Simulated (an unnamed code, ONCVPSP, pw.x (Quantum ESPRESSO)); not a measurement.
## From atom to crystal: ONCV potential for Cu (Z = 29)

* Element: Cu (Z = 29)
* Generator: ONCVPSP 4.0.1.1 (patched build)
* Type: optimised norm-conserving Vanderbilt (ONCV)
* Functional: PBEsol
* Relativity: scalar-relativistic
* Frozen core: [Ne]
* Valence charge: 19
* Reference configuration: 3s2 3p6 3d10 4s1
* Partial waves: 3s+4s: rc 1.30 bohr, ncon 4, nbas 7, qcut 11 1/bohr, 2 projectors; 3p: rc 0.90 bohr, ncon 3, nbas 7, qcut 12.4 1/bohr, 3 projectors, debl 0.6 Ha; 3d: rc 1.50 bohr, ncon 4, nbas 8, qcut 12.4 1/bohr, 1 projector; f scattering state at 0.35 Ha: rc 1.65 bohr, ncon 4, nbas 7, qcut 7 1/bohr, 2 projectors, debl 3.7 Ha
* Local potential: polynomial inside 0.90 bohr (lpopt 5, dvloc0 -1 Ha)
* Core correction: none

In the p channel the program set the typed energies aside and used -2.646, 0.250, 0.850 Ha.

Atomic tests: cutoffs needed: 52 Ha and 59 Ha (the cutoffs (Ha) at which the residual kinetic energy of the hardest occupied pseudo-wave falls to 1 and 0.1 mHa per electron); ghost test: no bound ghost flagged; no localised positive-energy state flagged; configuration tests: 1 of 4 tests not solved or not reliable.

Crystal test: sc Cu in pw.x 7.5, no spin, 14³ k-points, Fermi–Dirac smearing 0.01 Ry, cutoffs 140/560 Ry. The lattice is a test structure that the element need not adopt, and mesh and smearing are coarse.

pw.x input:

```
&control
  calculation='scf', prefix='x', pseudo_dir='./', outdir='./tmp', tstress=.true., disk_io='low'
/
&system
  ibrav=0, nat=1, ntyp=1, ecutwfc=140, ecutrho=560, nbnd=18,
  occupations='smearing', smearing='fd', degauss=0.01
/
&electrons
  conv_thr=1e-09, mixing_beta=0.4, electron_maxstep=70
/
ATOMIC_SPECIES
Cu 1.0 Cu.UPF
CELL_PARAMETERS angstrom
  2.36076247 0.00000000 0.00000000
  0.00000000 2.36076247 0.00000000
  0.00000000 0.00000000 2.36076247
ATOMIC_POSITIONS crystal
Cu 0.0000 0.0000 0.0000
K_POINTS automatic
14 14 14 0 0 0
```

```bash
pw.x < Cu.scf.in > Cu.scf.out
```

Q: How does the run end?

A: It converges; the pressure is 6.31 GPa against -0.11 GPa from all-electron LAPW. This is a poor potential for the solid. Atomic configuration tests: 1 of 4 tests not solved or not reliable. The log shows:

```
     kinetic-energy cutoff     =     140.0000  Ry
     charge density cutoff     =     560.0000  Ry
     scf convergence threshold =      1.0E-09
     Exchange-correlation= PBESOL
     number of k points=   120  Fermi-Dirac smearing, width (Ry)=  0.0100
     iteration #  1     ecut=   140.00 Ry     beta= 0.40
     total energy              =    -383.04070062 Ry
     estimated scf accuracy    <       0.30218338 Ry
     iteration #  2     ecut=   140.00 Ry     beta= 0.40
     total energy              =    -383.12998032 Ry
     estimated scf accuracy    <       0.12289460 Ry
     iteration #  3     ecut=   140.00 Ry     beta= 0.40
     total energy              =    -383.14660800 Ry
     estimated scf accuracy    <       0.00175972 Ry
     iteration #  4     ecut=   140.00 Ry     beta= 0.40
     total energy              =    -383.14712841 Ry
     estimated scf accuracy    <       0.00100991 Ry
     [... 2 iterations left out ...]
     iteration #  7     ecut=   140.00 Ry     beta= 0.40
     total energy              =    -383.14724816 Ry
     estimated scf accuracy    <       0.00000080 Ry
     iteration #  8     ecut=   140.00 Ry     beta= 0.40
     total energy              =    -383.14724815 Ry
     estimated scf accuracy    <       0.00000014 Ry
     iteration #  9     ecut=   140.00 Ry     beta= 0.40
     total energy              =    -383.14724818 Ry
     estimated scf accuracy    <          2.2E-09 Ry
     iteration # 10     ecut=   140.00 Ry     beta= 0.40
     the Fermi energy is    14.1506 ev
!    total energy              =    -383.14724818 Ry
     estimated scf accuracy    <          7.0E-12 Ry
     smearing contrib. (-TS)   =      -0.00128244 Ry
     The total energy is F=E-TS. E is the sum of the following terms:
     one-electron contribution =    -252.59973531 Ry
     hartree contribution      =     135.37247543 Ry
     xc contribution           =     -36.32450481 Ry
     ewald contribution        =    -229.59420105 Ry
     convergence has been achieved in  10 iterations
          total   stress  (Ry/bohr**3)                   (kbar)     P=       63.09
```

One of the runs behind this, made with ONCVPSP, took 5 s of wall time on one thread of Arm Neoverse V1. Command: `oncvpsp.x < Cu.dat > Cu.out`. The machine was shared with other jobs.
